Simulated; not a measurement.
The system is TaTe.

```xyz
2
Lattice="3.6169 0.0000 0.0000 0.0000 3.6169 0.0000 0.0000 0.0000 3.6169" Properties=species:S:1:pos:R:3 pbc="T T T"
Ta    0.0000    0.0000    0.0000
Te    1.8085    1.8085    1.8085
```

The cell was built by a generator and needn't be a form met in nature.

- Program: an electronic-structure code
- Task: relaxation of cell and atoms
- Functional: HSEsol
- Potentials or basis: built-in PAW
- Cutoff: 420 eV (not typed: the program's choice for these potentials)
- k mesh: 4 × 4 × 4
- Occupations: fermi-dirac, width 0.05 eV
- Spin: no spin polarisation

At the start: volume 23.66 Å³/atom.

Q: How do energy, volume and symmetry change on relaxing?

A: It ends after 6 steps and the volume is 18.99 Å³/atom (-19.7 %); space group Pm-3m (No. 221, to 0.05 Å).

The path:
| step | energy change (eV) | largest force (eV/Å) | volume (Å³) |
| --- | --- | --- | --- |
| 1 | 0.0000 | 0.0000 | 47.32 |
| 2 | -0.7179 | 0.0000 | 40.73 |
| 3 | -0.7879 | 0.0000 | 36.76 |
| 4 | -0.8088 | 0.0000 | 38.15 |
| 5 | -0.8092 | 0.0000 | 37.99 |
| 6 | -0.8072 | 0.0000 | 37.99 |

Final structure:
```xyz
2
Lattice="3.3616 0.0000 0.0000 0.0000 3.3616 0.0000 0.0000 0.0000 3.3616" Properties=species:S:1:pos:R:3 pbc="T T T"
Ta    0.0000    0.0000    0.0000
Te    1.6808    1.6808    1.6808
```

Caveat: the k mesh is coarse (spacing up to 0.43 Å⁻¹), so the values aren't converged, least of all with exact exchange; the volume moved by over 15 %; the plane-wave basis is chosen anew once the cell has moved, so the energies of steps on either side of that aren't comparable; the PAW data sets come from PBE, with cores solved anew for the run's functional, which leaves a small shift of forces and pressure.

Cost: the HSEsol cell relaxation behind this (2 atoms in its input) took 68 s (wall time) on one NVIDIA H100 GPU, with 2 threads of AMD EPYC 7R13 (Zen 3). The host was shared, so the time is rough. The program was a development build.
